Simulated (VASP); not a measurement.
# CdSe, equation of state: which settings are enough?

CdSe, P6_3mc (no. 186), 4 atoms in the cell. PBEsol; PAW potentials Cd, Se (PBE set). VASP 6.6.1.

Wanted: equilibrium volume within 0.05 %; bulk modulus within 0.4 %.

What the run is for: equation of state.

Caution: the series after EDIFF ran at its loose choice, so their scatter is partly unfinished convergence.

The series start from Plane-wave cutoff (eV): 360; k-point mesh: 6 × 6 × 3; Volumes: 5 from 0.92 to 1.08; Precision mode (PREC): Accurate; Electronic threshold (eV): 1e-6; Aspherical gradient terms in the spheres (LASPH): yes; Start of each volume: each volume from scratch. Each series keeps the choices made before it, and each single choice may use up half of a tolerance. Times cover all steps of a run.

## Plane-wave cutoff (eV)

| Plane-wave cutoff (eV) | Equilibrium volume (Å³/atom) | Bulk modulus (GPa) |
|---|---|---|
| 220 | 28.23 | 56.96 |
| 280 | 28.39 | 51.18 |
| 320 | 28.38 | 51.53 |
| 360 | 28.38 | 51.47 |
| 410 | 28.38 | 51.49 |
| 480 | 28.38 | 51.62 |
| 580 | 28.38 | 51.6 |
| 720 (reference) | 28.38 | 51.6 |

Chosen: 480, the loosest value from which every tighter one stays within half of the tolerance.

## k-point mesh

| k-point mesh | Equilibrium volume (Å³/atom) | Bulk modulus (GPa) |
|---|---|---|
| 2 × 2 × 1 | 29.01 | 48.25 |
| 3 × 3 × 2 | 28.6 | 50.73 |
| 4 × 4 × 2 | 28.41 | 51.52 |
| 5 × 5 × 3 | 28.39 | 51.59 |
| 6 × 6 × 3 | 28.38 | 51.62 |
| 8 × 8 × 4 | 28.37 | 51.61 |
| 9 × 9 × 5 (reference) | 28.37 | 51.6 |

Chosen: 6 × 6 × 3.

## Volumes

| Volumes | Equilibrium volume (Å³/atom) | Bulk modulus (GPa) |
|---|---|---|
| 5 from 0.88 to 1.12 | 28.38 | 51.58 |
| 5 from 0.92 to 1.08 | 28.38 | 51.62 |
| 7 from 0.91 to 1.09 (reference) | 28.38 | 51.61 |

Chosen: 5 from 0.88 to 1.12.

## Precision mode (PREC)

| Precision mode (PREC) | Equilibrium volume (Å³/atom) | Bulk modulus (GPa) |
|---|---|---|
| SingleN | 28.33 | 51.63 |
| Normal | 28.38 | 51.57 |
| Accurate (reference) | 28.38 | 51.58 |

Chosen: Normal.

## Electronic threshold (eV)

| Electronic threshold (eV) | Equilibrium volume (Å³/atom) | Bulk modulus (GPa) |
|---|---|---|
| 0.001 | 28.38 | 51.56 |
| 0.0001 | 28.38 | 51.55 |
| 1e-5 | 28.38 | 51.57 |
| 1e-6 | 28.38 | 51.57 |
| 1e-7 (reference) | 28.38 | 51.57 |

Chosen: 0.001.

## Aspherical gradient terms in the spheres (LASPH)

| Aspherical gradient terms in the spheres (LASPH) | Equilibrium volume (Å³/atom) | Bulk modulus (GPa) | Time (s) |
|---|---|---|---|
| no | 28.38 | 51.55 | 59 |
| yes (reference) | 28.38 | 51.56 | 62 |

Chosen: no.

## Start of each volume

| Start of each volume | Equilibrium volume (Å³/atom) | Bulk modulus (GPa) | Time (s) |
|---|---|---|---|
| each volume from scratch | 28.38 | 51.55 | 59 |
| orbitals of the volume before (WAVECAR) | 28.38 | 51.53 | 46 |

Chosen: orbitals of the volume before (WAVECAR); it saves 13.3 s of 59.

## All choices together

| Input | Equilibrium volume (Å³/atom) | Bulk modulus (GPa) |
|---|---|---|
| the program's defaults (naive) | 28.4 | 52.18 |
| chosen settings | 28.38 | 51.53 |
| reference settings throughout | 28.37 | 51.59 |

The tolerance is met.

## The input

INCAR:
```
SYSTEM = CdSe
ALGO     = Normal         ! electronic algorithm
EDIFF    = 0.001          ! SCF threshold, eV
EFERMI   = MIDGAP       
ENCUT    = 480            ! plane-wave cutoff, eV
GGA      = PS             ! functional
GGA_COMPAT= .False.      
ISIF     = 2              ! what is computed and relaxed
ISMEAR   = 0              ! smearing method
KPAR     = 2            
LASPH    = .False.        ! aspherical terms in the spheres
LCHARG   = .False.        ! write CHGCAR
LREAL    = .False.        ! projectors in reciprocal space
LWAVE    = .True.         ! write WAVECAR
NELM     = 120            ! most SCF steps
NSW      = 0              ! ionic steps
PREC     = Normal         ! precision mode
SIGMA    = 0.03           ! smearing width, eV
```

KPOINTS:
```
Automatic mesh
0
Gamma
  6 6 3
  0 0 0
```

POSCAR.step1:
```
CdSe
1.0
    4.1206210771      0.0000000000      0.0000000000
   -2.0603105385      3.5685625321      0.0000000000
    0.0000000000      0.0000000000      6.7271534793
Cd Se
2 2
Direct
    0.6666666667      0.3333333333      0.5000000000
    0.3333333333      0.6666666667      0.0000000000
    0.6666666667      0.3333333333      0.8850000000
    0.3333333333      0.6666666667      0.3850000000
```

POSCAR.step2:
```
CdSe
1.0
    4.2122202675      0.0000000000      0.0000000000
   -2.1061101337      3.6478897580      0.0000000000
    0.0000000000      0.0000000000      6.8766944832
Cd Se
2 2
Direct
    0.6666666667      0.3333333333      0.5000000000
    0.3333333333      0.6666666667      0.0000000000
    0.6666666667      0.3333333333      0.8850000000
    0.3333333333      0.6666666667      0.3850000000
```

POSCAR.step3:
```
CdSe
1.0
    4.3000000000      0.0000000000      0.0000000000
   -2.1500000000      3.7239092363      0.0000000000
    0.0000000000      0.0000000000      7.0200000000
Cd Se
2 2
Direct
    0.6666666667      0.3333333333      0.5000000000
    0.3333333333      0.6666666667      0.0000000000
    0.6666666667      0.3333333333      0.8850000000
    0.3333333333      0.6666666667      0.3850000000
```

POSCAR.step4:
```
CdSe
1.0
    4.3843351364      0.0000000000      0.0000000000
   -2.1921675682      3.7969456069      0.0000000000
    0.0000000000      0.0000000000      7.1576820134
Cd Se
2 2
Direct
    0.6666666667      0.3333333333      0.5000000000
    0.3333333333      0.6666666667      0.0000000000
    0.6666666667      0.3333333333      0.8850000000
    0.3333333333      0.6666666667      0.3850000000
```

POSCAR.step5:
```
CdSe
1.0
    4.4655449276      0.0000000000      0.0000000000
   -2.2327724638      3.8672753491      0.0000000000
    0.0000000000      0.0000000000      7.2902617190
Cd Se
2 2
Direct
    0.6666666667      0.3333333333      0.5000000000
    0.3333333333      0.6666666667      0.0000000000
    0.6666666667      0.3333333333      0.8850000000
    0.3333333333      0.6666666667      0.3850000000
```

Commands (each step's output is kept before the next begins):
```
cat potpaw_PBE.64/Cd/POTCAR potpaw_PBE.64/Se/POTCAR > POTCAR
cp POSCAR.step1 POSCAR
mpirun -np 2 vasp_std > vasp.out
cp POSCAR.step2 POSCAR
mpirun -np 2 vasp_std > vasp.out
cp POSCAR.step3 POSCAR
mpirun -np 2 vasp_std > vasp.out
cp POSCAR.step4 POSCAR
mpirun -np 2 vasp_std > vasp.out
cp POSCAR.step5 POSCAR
mpirun -np 2 vasp_std > vasp.out
```

Limits: Every volume keeps the cell's shape and the atoms' fractional positions, so the modulus is that of a clamped cell, stiffer than the relaxed one, above all in layered crystals.

The chosen input took VASP 6.6.1 46 s on 2 cores (Intel Xeon Platinum 8375C @ 2.90GHz (Ice Lake)), a shared host.

## An input that fails: cutoff far too low, on coarse grids (PREC = Low)

It runs to its end, but against the unchanged starting input it is off by 5.7 % in the equilibrium volume, 21 % in the bulk modulus.

Changes against the starting input:
```
(all steps)
- PREC = Accurate
- NELM = 120
- ENCUT = 360
+ PREC = Low
+ NELM = 58
+ ENCUT = 160
```
